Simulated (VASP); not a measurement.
The system is Na3Sb.

```
Na Sb
1.0
    -3.18740    3.18740    3.18740
     3.18740   -3.18740    3.18740
     3.18740    3.18740   -3.18740
Na Sb
3 1
Cartesian
  3.1874 0.0000 0.0000
  0.0000 3.1874 0.0000
  0.0000 0.0000 3.1874
  0.0000 0.0000 0.0000
```

The cell was built by a generator and needn't be a form met in nature.

```yaml
Program: VASP 6.6.1
Task: relaxation of cell and atoms
Functional: PBE
Potentials_or_basis: VASP PAW PBE potentials, release 64 (Na_pv, Sb)
Cutoff: 600 eV
k_mesh: 6 × 6 × 6
Occupations: methfessel-paxton, width 0.1 eV
Spin: no spin polarisation
```

At the start: pressure -0.9 GPa; volume 32.38 Å³/atom.

Task: How do energy, volume and symmetry change on relaxing?

Result: Over 5 steps the energy falls by 5.5 meV/atom and the volume is 30.56 Å³/atom (-5.6 %); space group Im-3m (No. 229, to 0.05 Å).

The path:
| step | energy change (eV) | largest force (eV/Å) | pressure (GPa) | volume (Å³) |
| --- | --- | --- | --- | --- |
| 1 | 0.0000 | 0.0000 | -0.85 | 129.53 |
| 2 | -0.0144 | 0.0000 | -0.53 | 126.32 |
| 3 | -0.0204 | 0.0000 | -0.23 | 123.90 |
| 4 | -0.0179 | 0.0000 | 0.44 | 119.16 |
| 5 | -0.0218 | 0.0000 | -0.02 | 122.23 |

Final structure:
```
Na Sb
1.0
    -3.12635    3.12635    3.12635
     3.12635   -3.12635    3.12635
     3.12635    3.12635   -3.12635
Na Sb
3 1
Direct
  0.00000 0.50000 0.50000
  0.50000 0.00000 0.50000
  0.50000 0.50000 0.00000
  0.00000 0.00000 0.00000
```

Timing: the PBE cell relaxation behind this (4 atoms in its input) took 2.4 min (wall time) on one MPI rank of Intel Xeon Platinum 8488C (Sapphire Rapids). Launch command: `mpirun -np 1 vasp_std > vasp.out`. The host was shared, so the time is rough.
